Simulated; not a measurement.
The calculation used an electronic-structure code, DFT PBE, scalar-relativistic, plane waves, PAW. Cutoff 420 eV, Γ-centred meshes of about 0.25 Å⁻¹ or finer for metals and 0.3 Å⁻¹ for insulators (2π included), Gaussian smearing. No spin polarisation.

All energies are static (0 K, no zero-point motion).

Two forms of Si2As were relaxed alike.

A.

```yaml
crystal:
  lattice:
    - [3.75119, 0.00000, 0.00000]
    - [-1.87559, 3.24862, 0.00000]
    - [0.00000, 0.00000, 11.80594]
  atoms:
    - { symbol: Si, position: [0.66667, 0.33333, 0.03546] }
    - { symbol: Si, position: [0.33333, 0.66667, 0.96454] }
    - { symbol: Si, position: [0.33333, 0.66667, 0.76403] }
    - { symbol: Si, position: [0.66667, 0.33333, 0.23597] }
    - { symbol: As, position: [0.33333, 0.66667, 0.32795] }
    - { symbol: As, position: [0.66667, 0.33333, 0.67205] }
```

B.

```yaml
crystal:
  lattice:
    - [3.80807, 0.00000, 0.00000]
    - [0.00000, 14.30171, 0.00000]
    - [0.00000, 0.00000, 5.37207]
  atoms:
    - { symbol: Si, position: [0.50000, 0.20565, 0.62034] }
    - { symbol: Si, position: [0.00000, 0.20565, 0.87966] }
    - { symbol: Si, position: [0.00000, 0.93174, 0.87707] }
    - { symbol: Si, position: [0.00000, 0.06826, 0.12293] }
    - { symbol: Si, position: [0.50000, 0.06826, 0.37707] }
    - { symbol: Si, position: [0.50000, 0.93174, 0.62293] }
    - { symbol: Si, position: [0.00000, 0.79435, 0.12034] }
    - { symbol: Si, position: [0.50000, 0.79435, 0.37966] }
    - { symbol: As, position: [0.50000, 0.35385, 0.40490] }
    - { symbol: As, position: [0.00000, 0.35385, 0.09510] }
    - { symbol: As, position: [0.00000, 0.64615, 0.90490] }
    - { symbol: As, position: [0.50000, 0.64615, 0.59510] }
```

Question: Which would you expect to be lower, and how large is the difference?

Answer: A is lower, by 66 meV/atom. A has space group P-3m1 (No. 164), 24.0 Å³/atom and a gap of 0.93 eV on its mesh; B has space group Pmna (No. 53), 24.4 Å³/atom and a gap of 0.48 eV. Counting As atoms around Si (those within 1.25 times the shortest such distance or 1.15 times the sum of covalent radii, 1.27 where that leaves under three; a plus sign parts nearer from farther groups; the shortest distance is added where it exceeds 1.18 times the sum of covalent radii; a slash parts the counts of unlike sites), A has Si 3/4 from 4.1 Å and B has Si 1/1+2 from 4.1 Å. A holds Si–Si nets (shortest 2.32 Å); B holds Si–Si nets (shortest 2.34 Å) and As–As chains (shortest 2.53 Å). Both come from trial cells of a structure search.

No dispersion correction is applied, so the spacing and binding between layers, chains or molecules are poorly described (P-3m1, Pmna), and this can change margins and order among such cells. Kohn–Sham gaps at this level usually fall short of measured ones. With atoms moved at random, A ended within 5 meV/atom of its own energy, in a cell of lower symmetry. Other cells relaxed within their symmetry can be saddle points.

Time and hardware: of two of the runs behind this (PBE cell relaxation; inputs of 6 to 12 atoms), the shorter needed 3.3 min of wall time and the longer 14 min, on one thread of Intel Xeon Platinum 8375C (Ice Lake). Launch command: `dft run input.yaml --threads 1 --pin off --max-ram 2560MiB --backend cpu --events-out ev --progress --plain --runs-dir out`. The hosts were shared, and the program was a development build.
